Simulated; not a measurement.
Level of theory: DFT PBE, scalar-relativistic, plane waves, PAW. Settings: cutoff 420 eV, Γ-centred meshes spaced at most about 0.3 Å⁻¹, and about 0.25 Å⁻¹ or finer for metals (2π included), Gaussian smearing. No spin polarisation.

Temperature and zero-point effects are left out.

Two forms of ScTa₃ were relaxed alike.

A.

```xyz
4
Lattice="0.0000 3.3660 3.3660 3.3660 0.0000 3.3660 3.3660 3.3660 0.0000" Properties=species:S:1:pos:R:3 pbc="T T T"
Sc    0.0000    0.0000    0.0000
Ta    3.3660    3.3660    3.3660
Ta    1.6830    1.6830    1.6830
Ta    5.0490    5.0490    5.0490
```

B.

```xyz
4
Lattice="4.2666 0.0000 0.0000 0.0000 4.2666 0.0000 0.0000 0.0000 4.2666" Properties=species:S:1:pos:R:3 pbc="T T T"
Sc    0.0000    0.0000    0.0000
Ta    2.1333    2.1333    0.0000
Ta    2.1333    0.0000    2.1333
Ta    0.0000    2.1333    2.1333
```

Question: Which would you expect to be lower, and how large is the difference?

Answer: A is lower, by 71 meV/atom. A has the BiF3 (D0_3) type, space group Fm-3m (No. 225), 19.1 Å³/atom and no gap on its mesh; B has the Cu3Au (L1_2) type, space group Pm-3m (No. 221), 19.4 Å³/atom and no gap. Counting all near atoms (those within 1.25 times the shortest distance at each site; a plus sign parts nearer from farther groups), A has Sc 8+6, Ta 8+6 and B has Sc 12, Ta 12. Even the lower one lies +0.21 eV/atom against the reference forms of the elements (uncorrected), so neither is stable at this level. In A, Sc has 8 Ta at 2.92 Å and 6 Ta at 3.37 Å; around Ta on a site of symmetry m-3m lie 8 Ta at 2.92 Å and 6 Sc at 3.37 Å; around Ta on a site of symmetry -43m lie 4 Sc at 2.92 Å, 4 Ta at 2.92 Å and 6 Ta at 3.37 Å. In B, Sc has 12 Ta at 3.02 Å; around Ta lie 4 Sc at 3.02 Å and 8 Ta at 3.02 Å. Both come from invented guesses.

These runs have no spin–orbit coupling, which can matter for Ta. Cells relaxed within their symmetry can be saddle points.
